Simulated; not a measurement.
## Structures of Ba3Re: which is lowest?

Plane-wave DFT with scalar-relativistic PAW potentials, cutoff 420 eV, Γ-centred meshes chosen by cell and gap, Gaussian smearing with energies taken to zero width. Every cell was relaxed (cell and atoms) in a run of its own, within the symmetry of its start. Functional: PBE.

Relaxed structures (starts from databases or built by putting these elements on another compound's sites):
A. Pm-3m, 4 atoms in the computed cell, a = 6.026 Å; sites (symmetry × multiplicity) Ba 4/mm.m × 3, Re m-3m × 1; start: built
B. Fm-3m, 4 atoms in the computed cell, a = 8.087 Å; sites (symmetry × multiplicity) Ba -43m × 8 + m-3m × 4, Re m-3m × 4; start: built

Task: Rank them by energy. Could pressure change the order?

Result:
```csv
structure,group,E − E(lowest) (meV/atom),V (Å³/atom),gap on mesh (eV)
A,Pm-3m,0.0,54.70,0.00
B,Fm-3m,196,33.05,0.00
```

A is lowest, 196 meV/atom under B. B is denser by 21.65 Å³/atom, so pressure favours it: ΔE/ΔV, with ΔE in eV and 1 eV/Å³ = 160.2 GPa, gives about 1.5 GPa for equal enthalpy if both cells were rigid, a rough figure since the two compress differently. Other structures may lie lower than all of these, and vibrations aren't counted.

Spin-orbit coupling is left out, which matters for the bands of heavy elements.

Time and hardware: of two timed runs behind this (PBE cell relaxation; inputs of 4 atoms), the shorter needed 11 s of wall time and the longer 28 s, on one thread of Intel Xeon 6975P-C (Granite Rapids). Launch command: `dft run input.yaml --threads 1 --pin off --max-ram 2560MiB --backend cpu --events-out ev --progress --plain --runs-dir out`. The hosts were shared, so the times are rough. The program was a development build.
